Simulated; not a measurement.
Level of theory: DFT PBE, scalar-relativistic, plane waves, PAW. Cutoff 420 eV, Γ-centred meshes of about 0.25 Å⁻¹ or finer for metals and 0.3 Å⁻¹ for insulators (2π included), Gaussian smearing. No spin polarisation.

Structures of Zr3TiB4, relaxed with PBE:

#1.

```
Zr Ti B
1.0
     3.12442    0.00000    0.00000
    -1.56221    2.70583    0.00000
     0.00000    0.00000   12.25597
Zr Ti B
3 1 4
Direct
  0.00000 0.00000 0.72739
  0.00000 0.00000 0.27261
  0.33333 0.66667 0.50000
  0.00000 0.00000 0.00000
  0.33333 0.66667 0.87027
  0.66667 0.33333 0.86999
  0.33333 0.66667 0.12973
  0.66667 0.33333 0.13001
```

#2.

```
Zr Ti B
1.0
     3.16265    0.00000    0.00000
    -1.58133    2.73894    0.00000
     0.00000    0.00000   12.06045
Zr Ti B
3 1 4
Direct
  0.66667 0.33333 0.00000
  0.66667 0.33333 0.70722
  0.66667 0.33333 0.29278
  0.00000 0.00000 0.50000
  0.00000 0.00000 0.85213
  0.33333 0.66667 0.85187
  0.00000 0.00000 0.14787
  0.33333 0.66667 0.14813
```

#3.

```
Zr Ti B
1.0
     4.95834    0.00000    0.00000
     0.00000    3.20366    0.00000
    -0.12416    0.00000    6.49187
Zr Ti B
3 1 4
Direct
  0.87634 0.50000 0.17075
  0.63150 0.50000 0.68162
  0.37567 0.00000 0.32496
  0.13526 0.00000 0.81627
  0.57029 0.00000 0.97121
  0.39700 0.50000 0.02265
  0.09583 0.50000 0.53505
  0.91811 0.00000 0.47749
```

With PBE the energies per atom relative to #1 are: #2 +21 meV, #3 +43 meV.

Problem. What do the differences become with r2SCAN (500 eV) at these PBE geometries?

Solution. The order stays #1 < #2 < #3.

| cell | group | coarse PBE screen (meV/atom, to 10) | PBE, fine mesh (meV/atom) | r2SCAN at the PBE cell (meV/atom) | r2SCAN pressure (GPa) | gap PBE (eV) | gap r2SCAN (eV) |
| --- | --- | --- | --- | --- | --- | --- | --- |
| #1 | P-6m2 | 0 | 0 | 0 | -0.2 | 0.00 | 0.00 |
| #2 | P-6m2 | 30 | 21 | 19 | 0.0 | 0.00 | 0.00 |
| #3 | Pm | 40 | 43 | 31 | 0.1 | 0.00 | 0.00 |

Energies count from #1, gaps are read on the mesh, and pressure is positive in compression.

For metals, differences of a few meV/atom aren't resolved. Trial moments fell under 0.15 μB along the way in P-6m2 and Pm; another start might hold them. With atoms moved at random, #1, #2 and #3 came back.

Wall-clock times, where recorded: PBE single point (3 runs, 8 atoms), 16 to 49 s each on one thread; r2SCAN single point (3 runs, 8 atoms), 26 to 54 s each on one thread; PBE cell relaxation (3 runs, 8 atoms), 56 s to 3.3 min each on one thread; PBE phonon run, 12 min on 3 threads. They ran on Intel Xeon Platinum 8488C (Sapphire Rapids). Launch command of the longest: `dft run input.yaml --threads 3 --pin off --max-ram 7680MiB --backend cpu --events-out ev --progress --plain --runs-dir out`. The times give a sense of scale, and aren't a controlled comparison. The hosts were shared, and the program was a development build.
